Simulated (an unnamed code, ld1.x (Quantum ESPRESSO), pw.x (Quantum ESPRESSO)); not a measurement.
**Equation-of-state test of one TM potential (rhenium)**

| Item | Value |
| --- | --- |
| Element | Re |
| Generator | ld1.x (Quantum ESPRESSO) 7.5 |
| Type | norm-conserving Troullier–Martins (Kleinman–Bylander form) |
| Functional | PBEsol |
| Relativity | scalar-relativistic |
| Frozen core | [Xe] 4f14 |
| Valence charge | 7 |
| Reference configuration | 5d5 6s2 6p0 |
| Partial waves | 6p (bound, empty): rc 3.75 bohr; 5d (bound): rc 2.20 bohr; 6s (bound): rc 2.10 bohr |
| Local potential | the s channel |
| Core correction | a·sin(br)/r model core inside 1.30 bohr |

Atomic tests: cutoffs needed: 35 Ry and 45 Ry (the cutoffs (Ry, on a coarse ladder) from which the occupation-weighted sum of valence levels, in a spherical-Bessel basis at the reference potential, stays within 10 and 1 mRy of its value at 400 Ry); ghost test: no extra level below or beside the all-electron valence levels (p, d, s, f tested) (spherical-Bessel basis up to 400 Ry, 20 bohr box); largest excitation error: -696 meV (all-electron minus pseudo) for 5d3 6s0 6p0, out of 7 test configurations.

Crystal test: diamond Re in pw.x 7.5, no spin, 8³ k-points, Fermi–Dirac smearing 0.01 Ry, cutoffs 55/220 Ry. The reference is all-electron LAPW (unnamed code) with the same functional, mesh and smearing; V0 and B0 come from Birch–Murnaghan fits to the pressures at five volumes. Errors are pseudo minus all-electron; Δ is the rms difference of the E(V) curves that follow from these fits, minima aligned, over ±6 % about the mean V0. Mesh and smearing are coarse, so the numbers serve the comparison and aren't converged zero-temperature values; the lattice is a test structure that the element need not adopt.

| V (Å³/atom) | P all-electron (GPa) | P pseudo (GPa) |
| --- | --- | --- |
| 20.779 | 10.97 | 15.00 |
| 21.326 | 5.17 | 8.99 |
| 21.873 | 0.08 | 3.70 |
| 22.420 | -4.40 | -0.97 |
| 22.967 | -8.33 | -5.10 |

All-electron: a0 = 5.594 Å (V0 = 21.88 Å³/atom), B0 = 190.5 GPa.

Pseudopotential: mean pressure error (GPa): +3.63; a0 (Å): 5.629; a0 error (%): +0.63; B0 error (%): -3.5; Δ (meV/atom): 17.0. The largest radius (3.75 bohr) exceeds half the bond length (2.29 bohr), so the spheres overlap, which is one possible source of error among others. This is a poor potential for the solid.

Task: At the middle volume, how do free energy and pressure move when the wave cutoff is lowered (ecutrho kept at four times it)?

Result:

| cutoff (Ry) | shift of F (meV/atom) | shift of P (GPa) |
| --- | --- | --- |
| 25 | +752.2 | -28.03 |
| 33 | +51.8 | -3.38 |
| 44 | +11.1 | +0.02 |

The run at the middle volume (29 k-points, 8 iterations) took about 12 s on one core of a shared host (Neoverse-V1, 32 threads, 247 GiB, load 24).
